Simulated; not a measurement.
# LiCl: a short molecular-dynamics run

Aim: set LiCl (a defect cell, 8 atoms, not relaxed) in motion for 20 steps of 1 fs at constant energy, with velocities drawn for 300 K, and see how temperature, energy and positions respond.

Program: an electronic-structure code. Level of theory: DFT PBE, plane waves, PAW, scalar-relativistic, no spin polarisation. These are calculated values, not measurements.

The cell holds 8 atoms (Cl4Li4): a = 6.288 Å, b = 6.288 Å, c = 3.630 Å, α = 89.99°, β = 90.00°, γ = 70.52°.

As a file:

```xyz
8
Lattice="-2.5670 2.5670 5.1346 2.5671 -2.5666 5.1344 2.5671 2.5668 0.0001" Properties=species:S:1:pos:R:3 pbc="T T T"
Li   -2.1208    2.5091    5.2658
Cl    2.5870    0.2623    2.5156
Li   -0.0717    2.5828    2.8458
Li    2.3192    2.3936    5.0201
Cl    2.4222    2.3215    2.7751
Cl    2.5887    0.3372    5.3227
Li    0.2003    2.6323    5.0961
Cl    2.4292    2.6084    7.6286
```

The structure above is the start of the run; the results belong to its end.

| quantity | value |
| --- | --- |
| length | 20 steps of 1 fs |
| temperature, first and last step | 300 and 4343 K |
| temperature, second half | mean 2735 K, from 1253 to 4343 K |
| potential energy, second half | -276 meV/atom from the start |
| largest change of the total energy | 0.36 meV/atom |
| mean square displacement, second half | Li 0.064, Cl 0.011 Å² |

What this shows: The temperature starts at 300 K and averages 2735 K in the second half, where it still rises, from 1253 to 4343 K; the start was no minimum (force components up to 4.3 eV/Å), and the potential energy that it sheds (276 meV/atom) turns into motion. The total energy strays from its start by at most 0.36 meV/atom, 0.2 % of the mean kinetic energy, which is good for a step of 1 fs. The farthest move is 0.44 Å, against a mean nearest distance of 2.1 Å at the start: no atom has changed site so far. A run of 20 fs with 8 atoms shows the motion but fixes no equilibrium value.

**Question.** Which input and command would start the first run of this session?

A: The one that was run. It is one of several that fit.

File input.yaml:

```yaml
crystal:
  lattice:
    - [-2.567041, 2.566981, 5.134588]
    - [2.567126, -2.566567, 5.134424]
    - [2.567121, 2.566812, 0.000125]
  atoms:
    - { symbol: Li, position: [0.963677, 0.061873, 0.075652] }
    - { symbol: Cl, position: [0.018563, 0.471368, 0.554949] }
    - { symbol: Li, position: [0.535651, 0.01857, 0.489116] }
    - { symbol: Li, position: [0.496114, 0.481585, 0.917929] }
    - { symbol: Cl, position: [0.260443, 0.28002, 0.92395] }
    - { symbol: Cl, position: [0.299047, 0.737596, 0.569837] }
    - { symbol: Li, position: [0.73311, 0.259387, 0.55172] }
    - { symbol: Cl, position: [0.760322, 0.725405, 0.981156] }
kpoints:
  mp_grid: { grid: [3, 3, 4] }
magnetization:
  spin_polarized: false
scf:
  occupations: { method: cold, width: 0.15 }
hamiltonian:
  pseudopotentials: { kind: paw }
  xc: pbe
basis:
  ecutwfc: 420
md:
  timestep: 1.0
  n_steps: 20
  ensemble: nve
  temperature: 300.0
  initial_velocities: maxwell_boltzmann
  seed: 854370
```

Command:

```sh
$ dft run input.yaml --threads 2 --pin off --max-ram 2560MiB --backend cpu --events-out ev --progress --plain --runs-dir out
```

The run behind this (8 atoms in its input) took 35 s on 2 threads of Arm Neoverse V2. The host was shared, so the time is rough. The program was a development build.
